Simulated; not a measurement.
**Is this Be5ZnSe6 stable against decomposition?**

The calculation used DFT PBE, scalar-relativistic, plane waves, PAW. Settings: cutoff 420 eV, Γ-centred meshes spaced at most about 0.3 Å⁻¹ (2π included), Gaussian smearing. No spin polarisation.

The zero of energy is the elements' standard structures at the same level; no fitted shifts are applied.

These are static total energies at zero pressure. The reference form of Se is held partly by dispersion forces, which this level lacks.

The competitors are the elements and 3 reference phases of this chemical system (from databases or known types: BeSe, ZnSe, ZnSe2), relaxed at the same level; other known phases may be missing.

The candidate was reached from: Be and Zn ordered on zinc blende sites.

```cif
data_structure
_symmetry_space_group_name_H-M 'P3m1'
_symmetry_Int_Tables_number 156
_cell_length_a 3.7237
_cell_length_b 3.7237
_cell_length_c 18.3309
_cell_angle_alpha 90.000
_cell_angle_beta 90.000
_cell_angle_gamma 120.000
_cell_volume 220.12
loop_
_atom_site_label
_atom_site_type_symbol
_atom_site_symmetry_multiplicity
_atom_site_Wyckoff_symbol
_atom_site_fract_x
_atom_site_fract_y
_atom_site_fract_z
_atom_site_occupancy
Be1 Be 1 b 0.33333 0.66667 0.00446 1
Be2 Be 1 c 0.66667 0.33333 0.84262 1
Be3 Be 1 b 0.33333 0.66667 0.49079 1
Be4 Be 1 c 0.66667 0.33333 0.32860 1
Be5 Be 1 a 0.00000 0.00000 0.16653 1
Zn1 Zn 1 a 0.00000 0.00000 0.66420 1
Se1 Se 1 b 0.33333 0.66667 0.88222 1
Se2 Se 1 c 0.66667 0.33333 0.72103 1
Se3 Se 1 a 0.00000 0.00000 0.53029 1
Se4 Se 1 b 0.33333 0.66667 0.36850 1
Se5 Se 1 c 0.66667 0.33333 0.20641 1
Se6 Se 1 a 0.00000 0.00000 0.04434 1
```

The lowest competing mixture at this composition:

```json
{"phase": "BeSe", "space group": "F-43m (No. 216)", "source": "COD", "share of atoms": "0.8333", "ΔE_f (eV/atom)": "-0.797"}
{"phase": "ZnSe", "space group": "F-43m (No. 216)", "source": "Materials Project", "share of atoms": "0.1667", "ΔE_f (eV/atom)": "-0.713"}
```

**Question.** What are the hull's energy here, the candidate's formation energy and its margin?

**Answer.** The hull lies at -0.783 eV/atom, the weighted sum of the last column. The candidate has -0.756 eV/atom, which is 27 meV/atom above it. The candidate matches no cell in the subsets of the Crystallography Open Database and the Materials Project at hand. That margin is within the range where metastable phases are often made. Whether it is a true minimum wasn't tested by phonons.
